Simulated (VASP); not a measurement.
A run of VASP 6.6.1 is set up as follows.

The input INCAR:

```
  ALGO = Fast
  EDIFF = 1E-6
  ENCUT = 520
  GGA = PS
  ISIF = 2
  ISMEAR = 0
  LASPH = T
  LCHARG = F
  LREAL = Auto
  LWAVE = F
  NBANDS = 166
  NELM = 100
  PREC = Accurate
  SIGMA = 0.01
```

File KPOINTS:

```
k-points
0
Gamma
  6 4 1
```

File POSCAR:

```
Al2Ga3N5
1.0
    3.1900000000      0.0000000000      0.0000000000
    0.0000000000      5.1900000000      0.0000000000
    0.0000000000      0.0000000000     27.6262103807
Ga N Al
12 20 8
Direct
    0.0000000000      0.0000000000      0.0000000000
    0.5000000000      0.5000000000      0.0333333333
    0.5000000000      0.0000000000      0.1000000000
    0.0000000000      0.5000000000      0.1333333333
    0.0000000000      0.0000000000      0.2000000000
    0.5000000000      0.5000000000      0.2333333333
    0.5000000000      0.0000000000      0.3000000000
    0.0000000000      0.5000000000      0.3333333333
    0.0000000000      0.0000000000      0.4000000000
    0.5000000000      0.5000000000      0.4333333333
    0.5000000000      0.0000000000      0.5000000000
    0.0000000000      0.5000000000      0.5333333333
    0.0000000000      0.3770000000      0.0000000000
    0.5000000000      0.8770000000      0.0333333333
    0.5000000000      0.3770000000      0.1000000000
    0.0000000000      0.8770000000      0.1333333333
    0.0000000000      0.3770000000      0.2000000000
    0.5000000000      0.8770000000      0.2333333333
    0.5000000000      0.3770000000      0.3000000000
    0.0000000000      0.8770000000      0.3333333333
    0.0000000000      0.3770000000      0.4000000000
    0.5000000000      0.8770000000      0.4333333333
    0.5000000000      0.3770000000      0.5000000000
    0.0000000000      0.8770000000      0.5333333333
    0.0000000000      0.3770000000      0.6000000000
    0.5000000000      0.8770000000      0.6333333333
    0.5000000000      0.3770000000      0.7000000000
    0.0000000000      0.8770000000      0.7333333333
    0.0000000000      0.3770000000      0.8000000000
    0.5000000000      0.8770000000      0.8333333333
    0.5000000000      0.3770000000      0.9000000000
    0.0000000000      0.8770000000      0.9333333333
    0.0000000000      0.0000000000      0.6000000000
    0.5000000000      0.5000000000      0.6333333333
    0.5000000000      0.0000000000      0.7000000000
    0.0000000000      0.5000000000      0.7333333333
    0.0000000000      0.0000000000      0.8000000000
    0.5000000000      0.5000000000      0.8333333333
    0.5000000000      0.0000000000      0.9000000000
    0.0000000000      0.5000000000      0.9333333333
```

Potentials or basis: VASP PAW PBE potentials, release 64 (Ga_d, N, Al).

Run with:

```console
$ cat potpaw_PBE.64/Ga_d/POTCAR potpaw_PBE.64/N/POTCAR potpaw_PBE.64/Al/POTCAR > POTCAR
$ mpirun -np 1 vasp_std > vasp.out
```

Estimate the largest force.

0.788 eV/Å.

Predict the band gap on the k mesh.

2.12 eV, direct.

Estimate the pressure.

-6.7 GPa.

Forces on the atoms (eV/Å):
```
Ga   0.000  0.013  0.023
Ga   0.000 -0.011  0.029
Ga   0.000  0.014  0.001
Ga   0.000  0.005  0.000
Ga   0.000  0.010 -0.001
Ga   0.000  0.009  0.002
Ga   0.000  0.009 -0.002
Ga   0.000  0.010  0.001
Ga   0.000  0.005  0.000
Ga   0.000  0.014 -0.001
Ga   0.000 -0.011 -0.029
Ga   0.000  0.013 -0.023
N    0.000  0.291 -0.727
N    0.000  0.011  0.018
N    0.000  0.001  0.001
N    0.000 -0.006 -0.004
N    0.000 -0.007  0.001
N    0.000 -0.008 -0.002
N    0.000 -0.008  0.002
N    0.000 -0.007 -0.001
N    0.000 -0.006  0.004
N    0.000  0.001 -0.001
N    0.000  0.011 -0.018
N    0.000  0.291  0.727
N    0.000 -0.206  0.761
N    0.000  0.090 -0.020
N    0.000  0.103 -0.003
N    0.000  0.111  0.003
N    0.000  0.111 -0.003
N    0.000  0.103  0.003
N    0.000  0.090  0.020
N    0.000 -0.206 -0.761
Al   0.000 -0.095 -0.007
Al   0.000 -0.095 -0.047
Al   0.000 -0.119 -0.007
Al   0.000 -0.110 -0.001
Al   0.000 -0.110  0.001
Al   0.000 -0.119  0.007
Al   0.000 -0.095  0.047
Al   0.000 -0.095  0.007
```

Caveat: the PAW data sets were made with another functional, which shifts forces and pressure a little. A hybrid or GW would open this gap; PBEsol tends to underestimate it.

Time and hardware: the PBEsol single point behind this (40 atoms in its input) needed 23 min on one MPI rank of AMD EPYC 9R45 (Zen 5). The host was shared with other jobs.
